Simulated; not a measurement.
# From formation energies to a reaction energy: InGaN2

The calculation used DFT PBE, scalar-relativistic, plane waves, PAW. All cells share a 420 eV cutoff and Γ-centred k meshes spaced at most about 0.3 Å⁻¹ (2π included). No spin polarisation.

Formation energies are uncorrected and refer to the elements' standard structures at the same level (N₂ as a molecule).

These are static total energies at zero pressure.

A trial structure of InGaN2 (reached from: a relaxed cell, shaken at random and relaxed again; relaxed: space group I-42d (No. 122), a = 4.818 Å, c = 9.477 Å) has a formation energy of -0.133 eV/atom. At its composition the lowest mixture among the elements and 8 reference phases computed alike (others may be missing) consists of these:

```json
{"phase": "In (solid)", "source": "element", "ΔE_f (eV/atom)": "-0.002"}
{"phase": "N2 (gas)", "source": "element", "ΔE_f (eV/atom)": "0.000"}
{"phase": "GaN (P6_3mc)", "source": "Materials Project", "ΔE_f (eV/atom)": "-0.443"}
```

The lowest database cell of In (-0.002) lies slightly below the reference, hence the non-zero entry.

Question: Write the balanced decomposition and find its energy per atom, per formula unit and per mole of formula units.

Answer: Balancing In, Ga and N gives 2 InGaN2 → 2 In + N2 + 2 GaN. The left side holds 8 atoms, and the products take 2/8 (In), 2/8 (N2) and 4/8 (GaN) of them. The mixture therefore lies at 2/8 × (-0.002) + 2/8 × (0.000) + 4/8 × (-0.443) = -0.222 eV/atom. The reaction energy is -0.222 − (-0.133) = -0.089 eV/atom. Times 4 atoms that is -0.356 eV per InGaN2, and times 96.485 it is -34 kJ per mole of InGaN2. Decomposition is downhill, so the trial structure is unstable against this mixture. Entropy of the gas would favour the products further at finite temperature.
